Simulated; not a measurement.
# LuPO4 (scheelite): a single-point run

Aim: a sound single-point run of LuPO4 (scheelite). The structure is shown as the input types it.

Program: an electronic-structure code. Level of theory: DFT r2SCAN, scalar-relativistic, plane waves, PAW. These are calculated values, not measurements.

2 further runs of the same task are left out: 2 that didn't finish.

## Step 1: The structure to begin with

It takes space group I4_1/a (No. 88, tetragonal). The conventional cell has a = 4.763 Å, b = 4.763 Å, c = 11.004 Å, α = 90.00°, β = 90.00°, γ = 90.00°. Around P (site symmetry -4) lie 4 O at 1.55 Å. Lu (site symmetry -4) is surrounded by 8 O at 2.30 to 2.37 Å. Around O (site symmetry 1) lie 1 P at 1.55 Å.

Coordinates:

```cif
data_structure
_symmetry_space_group_name_H-M 'I4_1/a:1'
_symmetry_Int_Tables_number 88
_cell_length_a 4.7630
_cell_length_b 4.7630
_cell_length_c 11.0044
_cell_angle_alpha 90.000
_cell_angle_beta 90.000
_cell_angle_gamma 90.000
_cell_volume 249.65
loop_
_atom_site_label
_atom_site_type_symbol
_atom_site_symmetry_multiplicity
_atom_site_Wyckoff_symbol
_atom_site_fract_x
_atom_site_fract_y
_atom_site_fract_z
_atom_site_occupancy
P1 P 4 b 0.50000 0.00000 0.25000 1
Lu1 Lu 4 a 0.00000 0.50000 0.25000 1
O1 O 16 f 0.62948 0.75650 0.32441 1
```

## Step 2: The run

Input file input.yaml:

```yaml
crystal:
  lattice:
    - [-2.3815108641, 2.3815108641, 5.5021859127]
    - [2.3815108641, -2.3815108641, 5.5021859127]
    - [2.3815108641, 2.3815108641, -5.5021859127]
  atoms:
    - { symbol: P, position: [0.25, 0.75, 0.5] }
    - { symbol: P, position: [0.5, 0.5, 0.0] }
    - { symbol: Lu, position: [0.75, 0.25, 0.5] }
    - { symbol: Lu, position: [0.0, 0.0, 0.0] }
    - { symbol: O, position: [0.0809111491, 0.9538881259, 0.3859748159] }
    - { symbol: O, position: [0.56791331, 0.6949363332, 0.6140251841] }
    - { symbol: O, position: [0.7038881259, 0.81791331, 0.3729769768] }
    - { symbol: O, position: [0.4449363332, 0.3309111491, 0.6270230232] }
    - { symbol: O, position: [0.6690888509, 0.2961118741, 0.1140251841] }
    - { symbol: O, position: [0.18208669, 0.5550636668, 0.8859748159] }
    - { symbol: O, position: [0.0461118741, 0.43208669, 0.1270230232] }
    - { symbol: O, position: [0.3050636668, 0.9190888509, 0.8729769768] }
basis:
  ecutwfc: 500
  ecutrho_ratio: 4
kpoints:
  mp_grid: { grid: [6, 6, 6] }
hamiltonian:
  xc: r2scan
scf:
  occupations: { method: gaussian, width: 0.05 }
  convergence: { dr2_threshold: 1.0e-16 }
  max_iter: 100
output:
  forces: true
  stress: true
```

On the command line:

```sh
dft run input.yaml --threads 4 --pin off --max-ram 8192MiB --backend cpu --events-out ev --progress --plain --runs-dir out
```

**Question.** How will this run end, and is anything wrong with its input?

The program finished normally. That alone doesn't make the input a sound one.

The suspect setting: scf.convergence.dr2_threshold is 1.0e-16. What could go wrong: threshold needlessly tight. Once met, so tight a threshold does no harm; it costs cycles.

Run again and compare: delete scf.convergence.dr2_threshold (the default then holds).

Run times: of two timed runs behind this (inputs of 12 atoms), the shorter needed 14 s of wall time and the longer 50 s, on 4 threads of Arm Neoverse V2. Among them: r2SCAN single point, 50 s. The hosts were shared, and the program was a development build.
